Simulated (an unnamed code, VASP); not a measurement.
**Be12H2S: VASP beside the unnamed code**

```
CELL_PARAMETERS angstrom
4.58000 0.00000 0.00000
2.29000 3.96640 0.00000
0.00000 0.00000 15.58843
ATOMIC_POSITIONS crystal
Be 0.00000 0.00000 0.06415
Be 0.50000 0.00000 0.06415
Be 0.00000 0.50000 0.06415
Be 0.50000 0.50000 0.06415
Be 0.83207 0.33375 0.17806
Be 0.33438 0.33367 0.17789
Be 0.83353 0.83293 0.17482
Be 0.33401 0.83203 0.17870
Be 0.99856 0.99956 0.28675
Be 0.50170 0.99998 0.28662
Be 0.00004 0.50096 0.28713
Be 0.49884 0.50238 0.30388
S 0.52384 0.46086 0.44219
H 0.63526 0.67300 0.47018
H 0.20412 0.67943 0.47183
```

Alike in both runs: functional LDA; k mesh 6 × 6 × 1; occupations fermi-dirac, width 0.15 eV; no spin polarisation.

The unnamed code relaxed the structure, and its values are those at the end. VASP's run is a single point on that final structure, the one shown.

|  | VASP | unnamed code |
| --- | --- | --- |
| version | VASP 6.6.1 | unnamed code |
| potentials or method | VASP PAW LDA potentials, release 64 (Be, S, H) | scalar-relativistic, plane waves, PAW |
| plane-wave cutoff (eV) | 520 | 420 |
| valence electrons in the cell | 32 | 32 |

```tsv
	VASP	unnamed code	unnamed code less VASP
rms of the force components (eV/Å)	0.051	0.045	-0.0064
```

The unnamed code warned: «xc_potential_rough_in_thin_density».

Cost of the runs:

- unnamed code: 244 s of wall time on 1 thread of an Intel Xeon at 2.5 GHz (Skylake/Cascade Lake), started by `dft run input.yaml --threads 1 --pin off --max-ram 3072MiB --backend cpu --events-out ev --progress --plain --runs-dir out`.

Each run was timed once on a shared host, so it is rough. The unnamed code's time covers its whole relaxation, of 11 steps. The unnamed code was a development build. These times show the scale of the cost.
